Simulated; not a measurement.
Theory: DFT PBE, scalar-relativistic, plane waves, PAW. All cells share a 420 eV cutoff and Γ-centred k meshes spaced at most about 0.3 Å⁻¹ (about 0.25 or finer for metals, 2π included). No spin polarisation.

Each guess is relaxed in cell and atoms at zero pressure, on a coarse mesh first where it starts far from rest and then on a converged one. The steps can't lower the symmetry of the start, but it can rise. Energies are static (0 K, no zero-point motion).

Two unrelaxed guesses for MgCd2SO2:

A.

Space group I4/mmm (No. 139). a = 5.668 Å, b = 5.668 Å, c = 7.375 Å, α = 90.00°, β = 90.00°, γ = 90.00°
```tsv
atom	site	symmetry	x	y	z
Mg	2b	4/mmm	0.0000	0.0000	0.5000
Cd	4d	-4m2	0.0000	0.5000	0.2500
S	2a	4/mmm	0.0000	0.0000	0.0000
O	4e	4mm	0.0000	0.0000	0.1961
```

B.

Space group P4/mmm (No. 123). a = 4.209 Å, b = 4.209 Å, c = 5.416 Å, α = 90.00°, β = 90.00°, γ = 90.00°
| atom | site | symmetry | x | y | z |
| --- | --- | --- | --- | --- | --- |
| Mg | 1b | 4/mmm | 0.0000 | 0.0000 | 0.5000 |
| Cd | 2h | 4mm | 0.5000 | 0.5000 | 0.7224 |
| S | 1a | 4/mmm | 0.0000 | 0.0000 | 0.0000 |
| O | 2f | mmm. | 0.5000 | 0.0000 | 0.0000 |

**Question.** Do they relax into the same structure? If not, which is lower?

**Answer.** No. A ends lower, by 0.94 eV/atom. A: I4/mmm at 19.7 Å³/atom → I4/mmm at 16.5 Å³/atom; B: P4/mmm at 16.0 Å³/atom → P4/mmm at 16.5 Å³/atom. Counting O or S atoms around Cd and Mg (for each partner element, those within 1.25 times its shortest distance or 1.15 times the sum of covalent radii, where it is the nearest in units of that sum or under 1.3; a plus sign parts groups by distance over the sum of covalent radii; the shortest distance is added where it exceeds 1.18 times the sum of covalent radii), the end of A has Mg 2+4, Cd 4 and the end of B has Mg 2, Cd 4 from 2.5 Å. End of A. Conventional cell: a = 4.255 Å, c = 10.968 Å. Mg is surrounded by 2 O at 1.95 Å and 4 S at 3.01 Å; around Cd lie 4 O at 2.27 Å; S has 4 Mg at 3.01 Å; O has 1 Mg at 1.95 Å and 4 Cd at 2.27 Å. End of B. Conventional cell: a = 4.218 Å, c = 5.554 Å. Mg is surrounded by 2 S at 2.78 Å and 8 Cd at 3.27 Å; around Cd lie 4 O at 2.55 Å, 1 Cd at 2.69 Å, 1 Cd at 2.86 Å, 4 Mg at 3.27 Å and 4 S at 3.31 Å; S is surrounded by 4 O at 2.11 Å, 2 Mg at 2.78 Å and 8 Cd at 3.31 Å; O is surrounded by 2 S at 2.11 Å and 4 Cd at 2.55 Å.

Ends held by symmetry can be saddle points.
